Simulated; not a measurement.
Method: DFT PBE, scalar-relativistic, plane waves, PAW. Cutoff 420 eV, Γ-centred meshes of about 0.25 Å⁻¹ or finer for metals and 0.3 Å⁻¹ for insulators (2π included), Gaussian smearing. No spin polarisation.

Temperature and zero-point effects are left out.

Two relaxed structures of Si2As:

A.

```
Si As
1.0
     1.88212    1.08664   11.91976
    -1.88212    1.08664   11.91976
     0.00000   -2.17329   11.91976
Si As
4 2
Cartesian
  0.0000 0.0000 12.3338
  0.0000 0.0000 23.4255
  0.0000 0.0000 14.6855
  0.0000 0.0000 21.0738
  0.0000 0.0000 31.9178
  0.0000 0.0000 3.8415
```

B.

```
Si As
1.0
     3.75119    0.00000    0.00000
    -1.87559    3.24862    0.00000
     0.00000    0.00000   11.80594
Si As
4 2
Direct
  0.66667 0.33333 0.03546
  0.33333 0.66667 0.96454
  0.33333 0.66667 0.76403
  0.66667 0.33333 0.23597
  0.33333 0.66667 0.32795
  0.66667 0.33333 0.67205
```

Question: Which would you expect to be lower, and how large is the difference?

Answer: They are level within the accuracy (under 1 meV/atom apart). A has space group R-3m (No. 166), 24.4 Å³/atom and a gap of 0.86 eV on its mesh; B has space group P-3m1 (No. 164), 24.0 Å³/atom and a gap of 0.93 eV. Counting As atoms around Si (those within 1.25 times the shortest such distance or 1.15 times the sum of covalent radii, 1.27 where that leaves under three; a plus sign parts nearer from farther groups; the shortest distance is added where it exceeds 1.18 times the sum of covalent radii; a slash parts the counts of unlike sites), A has Si 3/3+3 from 4.1 Å and B has Si 3/4 from 4.1 Å. A and B both hold Si–Si nets. Both come from trial cells of a structure search.

No dispersion correction is applied, so the spacing and binding between layers, chains or molecules are poorly described (R-3m, P-3m1), and this can change margins and order among such cells. Kohn–Sham gaps at this level usually fall short of measured ones. With atoms moved at random, B ended within 5 meV/atom of its own energy, in a cell of lower symmetry. With atoms moved at random, A came back.

Run times: of two of the runs behind this (PBE cell relaxation; inputs of 6 atoms), the shorter took 96 s of wall time and the longer 3.3 min, on one thread of Intel Xeon Platinum 8375C (Ice Lake). Launch command: `dft run input.yaml --threads 1 --pin off --max-ram 2560MiB --backend cpu --events-out ev --progress --plain --runs-dir out`. The hosts were shared, and the program was a development build.
